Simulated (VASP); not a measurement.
Wanted: the native input for a VASP 6.6.1 run.

```
Task                   : single point
Functional             : PBE
Potentials or basis    : VASP PAW PBE potentials, release 64 (Ag, I)
Cutoff                 : 520 eV
k mesh                 : 6 × 6 × 4
Occupations            : fermi-dirac, width 0.02 eV
Spin                   : no spin polarisation
Dipole correction      : no
Further INCAR settings : ALGO = Normal; EDIFF = 1e-06; NBANDS = 26
```

The structure of AgI lies in POSCAR:

```
AgI
1.0
    4.5922459517      0.0000000000      0.0000000000
   -2.2961229759      3.9770016546      0.0000000000
    0.0000000000      0.0000000000      6.4765977881
Ag I
2 2
Direct
    0.0000000000      0.0000000000      0.0000000000
    0.0000000000      0.0000000000      0.5000000000
    0.3333333333      0.6666666667      0.2500000000
    0.6666666667      0.3333333333      0.7500000000
```

The cell was built by a generator and needn't be a form met in nature.

The cell isn't the ideal one: epitaxial_xy strain +3.7%.

The input as run:

INCAR

```
PREC = Accurate ; ENCUT = 520
EDIFF = 1E-6 ; ISMEAR = -1
SIGMA = 0.02 ; LREAL = F
LASPH = T ; NELM = 100
ALGO = Normal ; ISIF = 2
LWAVE = F ; LCHARG = T
GGA = PE ; LELF = T
LVHAR = T ; NBANDS = 26
```

KPOINTS

```
Automatic mesh
0
Gamma
  6 6 4
```

Potentials or basis: VASP PAW PBE potentials, release 64 (Ag, I).

Command:

```sh
$ cat potpaw_PBE.64/Ag/POTCAR potpaw_PBE.64/I/POTCAR > POTCAR
$ mpirun -np 1 vasp_std > vasp.out
```

It gave:

```
Pressure               : -0.3 GPa
Band gap on the k mesh : 0.66 eV, indirect (least direct gap 0.85 eV)
```

Caveat: spin-orbit coupling is left out, which moves the levels of the heavy elements.

Run time: 53 s on 1 thread of Intel(R) Xeon(R) Platinum 8259CL CPU @ 2.50GHz (Skylake/Cascade Lake), with other jobs on the host, peak memory 0.27 GiB.
